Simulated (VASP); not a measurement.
# Li2O (Fm-3m) in VASP: relaxation of cell and atoms with r2SCAN

Aim: the relaxation of cell and atoms of Li2O with r2SCAN.

Program: VASP 6.6.1. These are calculated values, not measurements. Logs are shortened: lines on timing, memory, paths and dates and some standing lists are left out, and cuts for length are marked.

**1. The structure**

It takes space group Fm-3m (No. 225, cubic). Conventional cell: a = 4.580 Å, b = 4.580 Å, c = 4.580 Å, α = 90.00°, β = 90.00°, γ = 90.00°. Li (site symmetry -43m) is surrounded by 4 O at 1.98 Å. Around O (site symmetry m-3m) lie 8 Li at 1.98 Å.

The cell was built by a generator and needn't be a form met in nature.

**2. Relaxation of cell and atoms, r2SCAN**

POSCAR

```
Li2O
1.0
    0.0000000000      2.2899436000      2.2899436000
    2.2899436000      0.0000000000      2.2899436000
    2.2899436000      2.2899436000      0.0000000000
Li O
2 1
Direct
    0.7500000000      0.7500000000      0.7500000000
    0.2500000000      0.2500000000      0.2500000000
    0.0000000000      0.0000000000      0.0000000000
```

INCAR.step1

```
ALGO = Normal ; EDIFF = 1E-4
ENCUT = 600 ; GGA = PE
ISMEAR = 0 ; LASPH = True
LCHARG = False ; LREAL = False
LWAVE = True ; NELM = 80
PREC = Accurate ; SIGMA = 0.01
```

INCAR.step2

```
ALGO = Normal ; EDIFF = 1E-6
EDIFFG = -0.005 ; ENCUT = 600
IBRION = 2 ; ISIF = 3
ISMEAR = 0 ; ISTART = 1
LASPH = True ; LCHARG = False
LMIXTAU = True ; LREAL = False
LWAVE = False ; METAGGA = R2SCAN
NELM = 80 ; NSW = 80
PREC = Accurate ; SIGMA = 0.01
```

KPOINTS

```
k-points
0
Gamma
  10 10 10
```

Potentials or basis: VASP PAW PBE potentials, release 64 (Li_sv, O).

Started as:

```
$ cat potpaw_PBE.64/Li_sv/POTCAR potpaw_PBE.64/O/POTCAR > POTCAR
$ cp INCAR.step1 INCAR
$ mpirun -np 1 vasp_std > vasp.out
$ cp INCAR.step2 INCAR
$ mpirun -np 1 vasp_std > vasp.out
```

OUTCAR:

```text
EDIFF = 1E-6
   EDIFFG = -0.005
   ENCUT = 600
   IBRION = 2
   ISIF = 3
   ISMEAR = 0
   ISTART = 1
   LASPH = True
   LREAL = False
   METAGGA = R2SCAN
   NELM = 80
   NSW = 80
   PREC = Accurate

 ion  position               nearest neighbor table
   1  0.750  0.750  0.750-   3 1.98   3 1.98   3 1.98   3 1.98   2 2.29   2 2.29   2 2.29   2 2.29
                             2 2.29   2 2.29
   2  0.250  0.250  0.250-   3 1.98   3 1.98   3 1.98   3 1.98   1 2.29   1 2.29   1 2.29   1 2.29
                             1 2.29   1 2.29
   3  0.000  0.000  0.000-   1 1.98   1 1.98   1 1.98   1 1.98   2 1.98   2 1.98   2 1.98   2 1.98

  LATTYP: Found a face centered cubic cell.
 ALAT       =     4.5798872000

  Lattice vectors:

 A1 = (   0.0000000000,   2.2899436000,   2.2899436000)
 A2 = (   2.2899436000,   0.0000000000,   2.2899436000)
 A3 = (   2.2899436000,   2.2899436000,   0.0000000000)

Analysis of symmetry for initial positions (statically):
=====================================================================
 Subroutine PRICEL returns:
 Original cell was already a primitive cell.

 Routine SETGRP: Setting up the symmetry group for a
 face centered cubic supercell.

 Subroutine GETGRP returns: Found 48 space group operations
 (whereof 48 operations were pure point group operations)
 out of a pool of 48 trial point group operations.

The static configuration has the point symmetry O_h .

Analysis of symmetry for dynamics (positions and initial velocities):
=====================================================================
 Subroutine PRICEL returns:
 Original cell was already a primitive cell.

 Routine SETGRP: Setting up the symmetry group for a
 face centered cubic supercell.

 Subroutine GETGRP returns: Found 48 space group operations
 (whereof 48 operations were pure point group operations)
 out of a pool of 48 trial point group operations.

The dynamic configuration has the point symmetry O_h .

 Subroutine INISYM returns: Found 48 space group operations
 (whereof 48 operations are pure point group operations),
 and found     1 'primitive' translations

----------------------------------------------------------------------------------------

                                     Primitive cell

  volume of cell :      24.0162

  direct lattice vectors                    reciprocal lattice vectors
     0.000000000  2.289943600  2.289943600    -0.218345989  0.218345989  0.218345989
     2.289943600  0.000000000  2.289943600     0.218345989 -0.218345989  0.218345989
     2.289943600  2.289943600  0.000000000     0.218345989  0.218345989 -0.218345989

  length of vectors
     3.238469296  3.238469296  3.238469296     0.378186347  0.378186347  0.378186347

  position of ions in fractional coordinates (direct lattice)
     0.750000000  0.750000000  0.750000000
     0.250000000  0.250000000  0.250000000
     0.000000000  0.000000000  0.000000000

  ion indices of the primitive-cell ions
   primitive index   ion index
                 1           1
                 2           2
                 3           3

----------------------------------------------------------------------------------------

 KPOINTS: k-points

Automatic generation of k-mesh.
 Grid dimensions read from file:
 generate k-points for:   10   10   10

 Generating k-lattice:

  Cartesian coordinates                     Fractional coordinates (reciprocal lattice)
    -0.021834599  0.021834599  0.021834599     0.100000000  0.000000000  0.000000000
     0.021834599 -0.021834599  0.021834599     0.000000000  0.100000000  0.000000000
     0.021834599  0.021834599 -0.021834599     0.000000000  0.000000000  0.100000000

  Length of vectors
     0.037818635  0.037818635  0.037818635

  Shift w.r.t. Gamma in fractional coordinates (k-lattice)
     0.000000000  0.000000000  0.000000000

 Subroutine IBZKPT returns following result:
 ===========================================

 Found     47 irreducible k-points:

 Following reciprocal coordinates:
            Coordinates               Weight
  0.000000  0.000000  0.000000      1.000000
  0.100000  0.000000  0.000000      8.000000
  0.200000  0.000000  0.000000      8.000000
  0.300000  0.000000  0.000000      8.000000
  0.400000  0.000000  0.000000      8.000000
  0.500000  0.000000  0.000000      4.000000
[... 16 lines left out ...]
  0.300000  0.300000  0.000000      6.000000
  0.400000  0.300000  0.000000     24.000000
 [... further k-points ...]
   k-points           NKPTS =     47   k-points in BZ     NKDIM =     47   number of bands    NBANDS=     10
   number of dos      NEDOS =    301   number of ions     NIONS =      3
   total plane-waves  NPLWV =  21952
   dimension x,y,z NGX =    28 NGY =   28 NGZ =   28
   dimension x,y,z NGXF=    56 NGYF=   56 NGZF=   56
   ions per type =               2   1
   NGX,Y,Z   is equivalent  to a cutoff of  14.37, 14.37, 14.37 a.u.
   NGXF,Y,Z  is equivalent  to a cutoff of  28.75, 28.75, 28.75 a.u.
 SYSTEM =  unknown system
   PREC   = accura    normal or accurate (medium, high low for compatibility)
   ISTART =      1    job   : 0-new  1-cont  2-samecut
   ICHARG =      0    charge: 1-file 2-atom 10-const
   ISPIN  =      1    spin polarized calculation?
   LNONCOLLINEAR =      F non collinear calculations
   LSORBIT =      F    spin-orbit coupling
   LASPH  =      T    aspherical Exc in radial PAW
   ENCUT  =  600.0 eV  44.10 Ry    6.64 a.u.   6.47  6.47  6.47*2*pi/ulx,y,z
   NELM   =     80;   NELMIN=  2; NELMDL=  0     # of ELM steps
   EDIFF  = 0.1E-05   stopping-criterion for ELM
   LREAL  =      F    real-space projection
   EDIFFG = -.5E-02   stopping-criterion for IOM
   NSW    =     80    number of steps for IOM
   IBRION =      2    ionic relax: 0-MD 1-quasi-New 2-CG
   NFREE  =      1    steps in history (QN), initial steepest desc. (CG)
   ISIF   =      3    stress and relaxation
   ISYM   =      2    0-nonsym 1-usesym 2-fastsym
   POTIM  = 0.5000    time-step for ionic-motion
   TEBEG  =    0.0;   TEEND  =   0.0 temperature during run
   PSTRESS=    0.0 pullay stress
   NELECT =      12.0000    total number of electrons
   NUPDOWN=      -1.0000    fix difference up-down
   EMIN   =  10.00;   EMAX   =-10.00  energy-range for DOS
   EFERMI =   0.00;   METHOD = LEGACY
   ISMEAR =     0;   SIGMA  =   0.01  broadening in eV -4-tet -1-fermi 0-gaus
   EFERMI_NEDOS =   21; number of points for ismear=-14 and -15
   IALGO  =     38    algorithm
   IMIX   =      4    mixing-type and parameters
     AMIX     =   0.40;   BMIX     =  1.00
     AMIX_MAG =   1.60;   BMIX_MAG =  1.00
  volume/ion in A,a.u.               =       8.01        54.02
  Fermi-wavevector in a.u.,A,eV,Ry     =   1.299074  2.454893 22.961090  1.687593
  Thomas-Fermi vector in A             =   2.430361
   LORBIT       =      0    0 simple, 1 ext, 2 COOP (PROOUT), +10 PAW based schemes
   METAGGA = R2SCAN    functional components
   LHFCALC =     F    Hartree Fock is set to
   AEXX    =    0.0000 exact exchange contribution
   IVDW    =     0    specifies the selected vdW correction
   LEPSILON=     F    determine dielectric tensor
   LRPA    =     F    only Hartree local field effects (RPA)
 conjugate gradient relaxation of ions
 non-spin polarized calculation
 Gauss-broadening in eV      SIGMA  =   0.01
  energy-cutoff  :      600.00
  volume of cell :       24.02
 maximum number of plane-waves:       821
 NGX is ok and might be reduce to    28
   NGX = 13   NGY = 13   NGZ = 13

--------------------------------------- Ionic step        1  -------------------------------------------

 number of electron      12.0000003 magnetization

 Free energy of the ion-electron system (eV)
  ---------------------------------------------------
  ext. energy  EPLUGINS =         0.00000000
  ---------------------------------------------------
  free energy    TOTEN  =       -16.83620085 eV

  energy without entropy =      -16.83620085  energy(sigma->0) =      -16.83620085

------------------------ aborting loop because EDIFF is reached ----------------------------------------

  FORCE on cell =-STRESS in cart. coord.  units (eV):
  Direction    XX          YY          ZZ          XY          YZ          ZX
  --------------------------------------------------------------------------------------
  -------------------------------------------------------------------------------------
  Total       -0.0914346     -0.0914346     -0.0914346     -0.0000000      0.0000000     -0.0000000
  in kB       -6.0998187     -6.0998187     -6.0998187     -0.0000000      0.0000000     -0.0000000
  external PRESSURE =      -6.0998187 kB  Pullay stress =       0.0000000 kB

 VOLUME and BASIS-vectors are now :
 -----------------------------------------------------------------------------
  energy-cutoff  :      600.00
  volume of cell :       24.02
      direct lattice vectors                 reciprocal lattice vectors
     0.000000000  2.289943600  2.289943600    -0.218345989  0.218345989  0.218345989
     2.289943600  0.000000000  2.289943600     0.218345989 -0.218345989  0.218345989
     2.289943600  2.289943600  0.000000000     0.218345989  0.218345989 -0.218345989
[... 38 lines left out ...]
 POSITION                                       TOTAL-FORCE (eV/Angst)
 -----------------------------------------------------------------------------------
      3.42986      3.42986      3.42986         0.000000      0.000000      0.000000
      1.14329      1.14329      1.14329        -0.000000     -0.000000     -0.000000
      2.28658      2.28658      0.00000        -0.000000     -0.000000      0.000000
 -----------------------------------------------------------------------------------
    total drift:                                0.000000      0.000000      0.000000

  FREE ENERGIE OF THE ION-ELECTRON SYSTEM (eV)
  ---------------------------------------------------
  free  energy   TOTEN  =       -16.8363389080 eV

  energy  without entropy=      -16.8363389080  energy(sigma->0) =      -16.83633891

--------------------------------------- Ionic step        3  -------------------------------------------

 number of electron      12.0000004 magnetization

 Free energy of the ion-electron system (eV)
  ---------------------------------------------------
  ext. energy  EPLUGINS =         0.00000000
  ---------------------------------------------------
  free energy    TOTEN  =       -16.83630916 eV

  energy without entropy =      -16.83630916  energy(sigma->0) =      -16.83630916

 E-fermi :   1.1526     XC(G=0): -10.4191

 val. band max:        1.1117411308   @ k =   0.0000   0.0000   0.0000
 cond. band min:       6.8442193346   @ k =   0.5000   0.5000   0.0000
 fundamental gap:      5.7324782038
 Fermi energy:         1.1526491966

 k-point     1 :       0.0000    0.0000    0.0000
  band No.  band energies     occupation
      1     -43.1416      2.00000
      2     -42.7891      2.00000
      3     -15.3100      2.00000
      4       1.1117      2.00000
      5       1.1117      2.00000
      6       1.1117      2.00000
      7       7.4809      0.00000
      8      14.4072      0.00000
      9      14.4074      0.00000
     10      14.4074      0.00000

 k-point     2 :       0.1000    0.0000    0.0000
  band No.  band energies     occupation
      1     -43.1317      2.00000
      2     -42.7960      2.00000
      3     -15.2925      2.00000
      4       0.7784      2.00000
      5       1.0629      2.00000
      6       1.0630      2.00000
      7       7.7436      0.00000
      8      14.4403      0.00000
      9      14.5624      0.00000
     10      14.5626      0.00000
[... 274 lines left out ...]
 k-point    24 :       0.4000    0.3000    0.0000
  band No.  band energies     occupation
      1     -43.0245      2.00000
      2     -42.8720      2.00000
      3     -15.1139      2.00000
      4      -0.5366      2.00000
      5      -0.0132      2.00000
      6       0.0593      2.00000
      7       7.8315      0.00000
      8      15.1976      0.00000
      9      15.5983      0.00000
     10      16.8102      0.00000

 [... further k-points ...]
[... 5 lines left out ...]
  --------------------------------------------------------------------------------------
  -------------------------------------------------------------------------------------
  Total       -0.0001679     -0.0001679     -0.0001679      0.0000000     -0.0000000      0.0000000
  in kB       -0.0112748     -0.0112748     -0.0112748      0.0000000     -0.0000000      0.0000000
  external PRESSURE =      -0.0112748 kB  Pullay stress =       0.0000000 kB

 VOLUME and BASIS-vectors are now :
 -----------------------------------------------------------------------------
  energy-cutoff  :      600.00
  volume of cell :       23.86
      direct lattice vectors                 reciprocal lattice vectors
    -0.000000000  2.285003723  2.285003723    -0.218818024  0.218818024  0.218818024
     2.285003723  0.000000000  2.285003723     0.218818024 -0.218818024  0.218818024
     2.285003723  2.285003723  0.000000000     0.218818024  0.218818024 -0.218818024

 POSITION                                       TOTAL-FORCE (eV/Angst)
 -----------------------------------------------------------------------------------
      3.42751      3.42751      3.42751        -0.000000     -0.000000     -0.000000
      1.14250      1.14250      1.14250         0.000000      0.000000      0.000000
      0.00000      0.00000      0.00000         0.000000      0.000000     -0.000000
 -----------------------------------------------------------------------------------
    total drift:                                0.000000      0.000000      0.000000

  FREE ENERGIE OF THE ION-ELECTRON SYSTEM (eV)
  ---------------------------------------------------
  free  energy   TOTEN  =       -16.8363091594 eV

  energy  without entropy=      -16.8363091594  energy(sigma->0) =      -16.83630916

 reached required accuracy - stopping structural energy minimisation
```

It took 3 min on 1 thread of Intel Xeon Platinum 8259CL at 2.50GHz (Skylake/Cascade Lake), shared host; peak memory 0.16 GiB.

What came out:

* Free energy: -16.8363 eV
* Relaxed volume: 7.95 Å³/atom
* Relaxed cell: a = 3.231 Å, b = 3.231 Å, c = 3.231 Å, α = 60.00°, β = 60.00°, γ = 60.00°
* Space group after relaxing (to 0.05 Å): Fm-3m (No. 225)
* Energy gained by relaxing: 0.0 meV/atom
* Ionic steps: 3
* Pressure after relaxing: 0.0 GPa
* Band gap on the k mesh: 5.73 eV, indirect (least direct gap 6.37 eV)

The path:
| step | energy change (eV) | largest force (eV/Å) | pressure (GPa) | volume (Å³) |
| --- | --- | --- | --- | --- |
| 1 | 0.0000 | 0.0000 | -0.61 | 24.02 |
| 2 | -0.0001 | 0.0000 | -0.20 | 23.91 |
| 3 | -0.0001 | 0.0000 | 0.00 | 23.86 |

Final structure:
```cif
data_structure
_symmetry_space_group_name_H-M 'P 1'
_symmetry_Int_Tables_number 1
_cell_length_a 3.2315
_cell_length_b 3.2315
_cell_length_c 3.2315
_cell_angle_alpha 60.000
_cell_angle_beta 60.000
_cell_angle_gamma 60.000
_cell_volume 23.86
loop_
_atom_site_label
_atom_site_type_symbol
_atom_site_fract_x
_atom_site_fract_y
_atom_site_fract_z
_atom_site_occupancy
Li1 Li 0.75000 0.75000 0.75000 1
Li2 Li 0.25000 0.25000 0.25000 1
O1 O 0.00000 0.00000 0.00000 1
```

Levels at points of the mesh, in eV from the valence-band top:
```tsv
k point	band 2	band 3	band 4	band 5	band 6	band 7	band 8	band 9	band 10
(0.00, 0.00, 0.00)	-43.90	-16.42	0.00	0.00	0.00	6.37	13.30	13.30	13.30
(0.50, 0.00, 0.00)	-44.06	-16.22	-2.79	-0.46	-0.46	10.30	11.22	13.24	13.24
(0.50, 0.50, 0.00)	-44.00	-16.18	-1.58	-1.43	-1.43	5.73	15.07	15.07	16.49
```

Caveat: the cutoff is under 1.25 times the usual one of these potentials, so pressure, stress and relaxed cells hold a basis-set (Pulay) error; the PAW data sets were made with another functional, which shifts forces and pressure a little.
